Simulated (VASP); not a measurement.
Wanted: the native input for a VASP 6.6.1 run.

- Task: single point
- Functional: HSE06
- Potentials or basis: VASP PAW PBE potentials, release 64 (Zr_sv, S)
- Cutoff: 520 eV
- k mesh: 4 × 4 × 4
- Occupations: fermi-dirac, width 0.02 eV
- Spin: no spin polarisation
- Dipole correction: no
- Exchange at q = 0: truncated
- Grid for exact exchange (PRECFOCK): Normal
- Screening parameter: 0.2079 1/A
- Further INCAR settings: ALGO = Normal; EDIFF = 1e-06; NBANDS = 19

The system is ZrS2.

```
Zr S
1.0
     0.00000    3.12836    3.12836
     3.12836    0.00000    3.12836
     3.12836    3.12836    0.00000
Zr S
1 2
Direct
  0.00000 0.00000 0.00000
  0.25000 0.25000 0.25000
  0.75000 0.75000 0.75000
```

The cell was built by a generator and needn't be a form met in nature.

These files were run (other wordings do the same):

POSCAR

```
ZrS2
1.0
    0.0000000000      3.1283643914      3.1283643914
    3.1283643914      0.0000000000      3.1283643914
    3.1283643914      3.1283643914      0.0000000000
Zr S
1 2
Direct
    0.0000000000      0.0000000000      0.0000000000
    0.2500000000      0.2500000000      0.2500000000
    0.7500000000      0.7500000000      0.7500000000
```

INCAR.step1

```
SYSTEM = ZrS2
PREC     = Accurate       ! precision mode
ENCUT    = 520            ! plane-wave cutoff, eV
EDIFF    = 1E-5           ! SCF threshold, eV
ISMEAR   = -1             ! smearing method
SIGMA    = 0.02           ! smearing width, eV
LREAL    = .FALSE.        ! projectors in reciprocal space
LASPH    = .TRUE.         ! aspherical terms in the spheres
NELM     = 100            ! most SCF steps
ALGO     = Normal         ! electronic algorithm
ISIF     = 2              ! what is computed and relaxed
LWAVE    = .TRUE.         ! write WAVECAR
NBANDS   = 19             ! bands
GGA      = PE             ! functional
```

INCAR.step2

```
SYSTEM = ZrS2
PREC     = Accurate       ! precision mode
ENCUT    = 520            ! plane-wave cutoff, eV
EDIFF    = 1E-6           ! SCF threshold, eV
ISMEAR   = -1             ! smearing method
SIGMA    = 0.02           ! smearing width, eV
LREAL    = .FALSE.        ! projectors in reciprocal space
LASPH    = .TRUE.         ! aspherical terms in the spheres
NELM     = 100            ! most SCF steps
ALGO     = Normal         ! electronic algorithm
ISIF     = 2              ! what is computed and relaxed
LWAVE    = .FALSE.        ! write WAVECAR
LCHARG   = .TRUE.         ! write CHGCAR
GGA      = PE             ! functional
LHFCALC  = .TRUE.         ! exact exchange
HFSCREEN = 0.2079         ! screening, 1/A
PRECFOCK = Normal       
LELF     = .TRUE.         ! ELF
LVHAR    = .TRUE.       
NBANDS   = 19             ! bands
ISTART   = 1
```

KPOINTS

```
Automatic mesh
0
G
  4 4 4
  0 0 0
```

Potentials or basis: VASP PAW PBE potentials, release 64 (Zr_sv, S).

Command:

```sh
$ cat potpaw_PBE.64/Zr_sv/POTCAR potpaw_PBE.64/S/POTCAR > POTCAR
$ cp INCAR.step1 INCAR
$ mpirun -np 1 vasp_std > vasp.out
$ cp INCAR.step2 INCAR
$ mpirun -np 1 vasp_std > vasp.out
```

It gave:

```json
{
 "Pressure": "-1.5 GPa",
 "Band gap on the k mesh": "0.58 eV, indirect (least direct gap 0.64 eV)"
}
```

Caveat: the k mesh is coarse (spacing up to 0.43 Å⁻¹), so the values aren't converged, least of all with exact exchange; the PAW data sets were made with another functional, which shifts forces and pressure a little.

Run time: 32 min on 1 thread of Intel(R) Xeon(R) Platinum 8175M CPU @ 2.50GHz (Skylake/Cascade Lake), with other jobs on the host, peak memory 0.32 GiB.
